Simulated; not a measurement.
The cell below belongs to a search over invented structures; it isn't taken from experiment.

Input and command of a plane-wave DFT calculation:

```yaml
crystal:
  lattice:
    - [4.0218966066, 0.0, 0.0]
    - [0.0, 4.0218966066, 0.0]
    - [0.0, 0.0, 8.3530161843]
  atoms:
    - { symbol: Sn, position: [0.0, 0.0, 0.5] }
    - { symbol: I, position: [0.5, 0.5, 0.725836819] }
    - { symbol: I, position: [0.5, 0.5, 0.274163181] }
basis:
  ecutwfc: 420
kpoints:
  mp_grid: { grid: [8, 8, 4] }
hamiltonian:
  xc: pbe
scf:
  occupations: { method: gaussian, width: 0.02 }
output:
  forces: true
  stress: true
  eigenvalues: true
relax:
  adjacent_minimum: "off"
  f_tol: 0.01
  max_steps: 80
  cell: { stress_tol: 0.05 }
```

```bash
dft run input.yaml --threads 1 --pin off --max-ram 2048MiB --backend cpu --events-out ev --progress --plain --runs-dir out
```

Processor: Arm Neoverse V2, 1 thread, on a host shared with other jobs.

**Question.** How long does it run, and how much memory does it take?

**Answer.** About 100 s, peak memory 0.46 GiB. It solves 29 bands at 45 k points (after reduction by symmetry) with about 2733 plane waves (on the last cell), in 55 SCF iterations over 8 ionic steps.
